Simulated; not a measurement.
RbMgF3 in the cubic perovskite structure, relaxed with r2SCAN in a plane-wave code. Space group Pm-3m (No. 221), cubic; conventional cell a = 4.059 Å, 13.38 Å³ an atom. Around Rb lie 12 F at 2.87 Å; around Mg lie 6 F at 2.03 Å; around F lie 2 Mg at 2.03 Å and 4 Rb at 2.87 Å.

The axes x, y and z are those of this cell:
```yaml
crystal:
  lattice:
    - [4.05938, 0.00000, 0.00000]
    - [0.00000, 4.05938, 0.00000]
    - [0.00000, 0.00000, 4.05938]
  atoms:
    - { symbol: Rb, position: [0.00000, 0.00000, 0.00000] }
    - { symbol: Mg, position: [0.50000, 0.50000, 0.50000] }
    - { symbol: F, position: [0.50000, 0.50000, 0.00000] }
    - { symbol: F, position: [0.50000, 0.00000, 0.50000] }
    - { symbol: F, position: [0.00000, 0.50000, 0.50000] }
```

Unstrained: The PBE gap is indirect, 7.347 eV (R to Γ), below the direct gap of 7.517 eV at Γ. With r2SCAN the valence top lies at R and the conduction bottom at Γ, 8.318 eV higher; the smallest vertical gap, at Γ, is 8.481 eV. The HSE06 gap is indirect, 9.608 eV (R to Γ), below the direct gap of 9.737 eV at Γ. Meshes: PBE 6×6×6, r2SCAN 6×6×6, HSE06 4×4×4. Strains are changes of length per length. After each strain the atoms were relaxed again with r2SCAN within the symmetry that the strain leaves, so tilts or polar shifts that break it weren't tested; points keep the names that they have in the unstrained zone. All values are calculated for a non-magnetic cell, which may be hypothetical.

**Question.** Estimate what isotropic +4.0 % on every length does to the gap.

**Answer.** PBE: the gap goes from 7.347 to 6.451 eV (-0.896 eV). r2SCAN: the gap goes from 8.318 to 7.383 eV (-0.935 eV). HSE06: the gap goes from 9.608 to 8.654 eV (-0.954 eV). The r2SCAN energy rises by 39.7 meV an atom.

**Question.** Apply uniaxial +3.0 % along x, other directions held. How far does the gap move, against the unstrained cell?

**Answer.** PBE: the gap goes from 7.347 to 7.099 eV (-0.248 eV). r2SCAN: the gap goes from 8.318 to 8.060 eV (-0.258 eV). HSE06: the gap goes from 9.608 to 9.348 eV (-0.260 eV). The r2SCAN energy rises by 4.5 meV an atom.

**Question.** For epitaxial +4.0 % in the xy plane, how far does the free direction move, and what happens to the gap?

**Answer.** The normal strain at zero normal stress is -2.49 %, 0.62 of the in-plane strain with the sign turned. PBE: the gap goes from 7.347 to 6.895 eV (-0.452 eV). r2SCAN: the gap goes from 8.318 to 7.845 eV (-0.473 eV). HSE06: the gap goes from 9.608 to 9.127 eV (-0.481 eV).

**Question.** Apply isotropic +2.0 % on every length. How far does the gap move, against the unstrained cell?

**Answer.** PBE: the gap goes from 7.347 to 6.878 eV (-0.469 eV). r2SCAN: the gap goes from 8.318 to 7.828 eV (-0.490 eV). HSE06: the gap goes from 9.608 to 9.109 eV (-0.499 eV). The r2SCAN energy rises by 10.6 meV an atom.

The meshes of the hybrids are coarse, so their gaps aren't converged to the digits shown.

Wall time of the runs with 5 atoms in the input: PBE single point (5 runs), 2.8 to 5.5 s each; r2SCAN single point (5 runs), 6 to 12 s each; HSE06 single point (5 runs), 52 to 70 s each. They ran on 2 threads of Arm Neoverse N1. Launch command: `dft run input.yaml --threads 2 --pin off --max-ram 2211MiB --backend cpu --events-out ev --progress --plain --runs-dir out`. This isn't a like-for-like benchmark. The hosts were shared, so the times are rough. The program was a development build.
